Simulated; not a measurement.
Level of theory: DFT PBE, scalar-relativistic, plane waves, PAW. All cells share a 420 eV cutoff and Γ-centred k meshes spaced at most about 0.3 Å⁻¹ (about 0.25 or finer for metals, 2π included). No spin polarisation.

Temperature and zero-point effects are left out.

Two forms of Ca₃TeRu₂ were relaxed alike.

A.

```
Ca Te Ru
1.0
     4.43463    0.00000    0.00000
     0.00000    4.43463    0.00000
     0.00000    0.00000    7.39499
Ca Te Ru
3 1 2
Direct
  0.50000 0.50000 0.00000
  0.00000 0.50000 0.36400
  0.50000 0.00000 0.63600
  0.00000 0.00000 0.00000
  0.00000 0.50000 0.78076
  0.50000 0.00000 0.21924
```

B.

```
Ca Te Ru
1.0
     6.22892    0.00000    0.00000
    -3.11446    5.39440    0.00000
     0.00000    0.00000    4.37265
Ca Te Ru
3 1 2
Cartesian
  3.1145 0.0000 2.1863
  -1.5572 2.6972 2.1863
  1.5572 2.6972 2.1863
  0.0000 0.0000 0.0000
  0.0000 3.5963 0.0000
  3.1145 1.7981 0.0000
```

Problem. Which form is favoured at zero pressure, and by what margin per atom?

Solution. A is lower, by 0.46 eV/atom. A has space group P-4m2 (No. 115), 24.2 Å³/atom and no gap on its mesh; B has space group P6/mmm (No. 191), 24.5 Å³/atom and no gap. Counting Ca or Ru atoms around Te (for each partner element, those within 1.25 times its shortest distance or 1.15 times the sum of covalent radii, where it is the nearest in units of that sum or under 1.3; the shortest distance is added where it is long for a bond), A has Te 12 and B has Te 18 from 3.6 Å. In A, around Ca on a site of symmetry -4m2 lie 4 Ru at 2.75 Å, 4 Te at 3.14 Å and 4 Ca at 3.49 Å; Te has 4 Ru at 2.75 Å, 4 Ca at 3.14 Å and 4 Ca at 3.49 Å; Ru is surrounded by 2 Ca at 2.75 Å, 2 Te at 2.75 Å, 1 Ca at 3.08 Å and 4 Ca at 3.31 Å; 1 more site not described. In B, Ca has 4 Ru at 2.83 Å, 4 Ca at 3.11 Å and 4 Te at 3.81 Å; Te is surrounded by 6 Ru at 3.60 Å and 12 Ca at 3.81 Å; Ru has 6 Ca at 2.83 Å, 3 Te at 3.60 Å and 3 Ru at 3.60 Å. Both come from invented guesses.

Spin–orbit coupling, which can matter for Te, is left out. Cells relaxed within their symmetry can be saddle points.
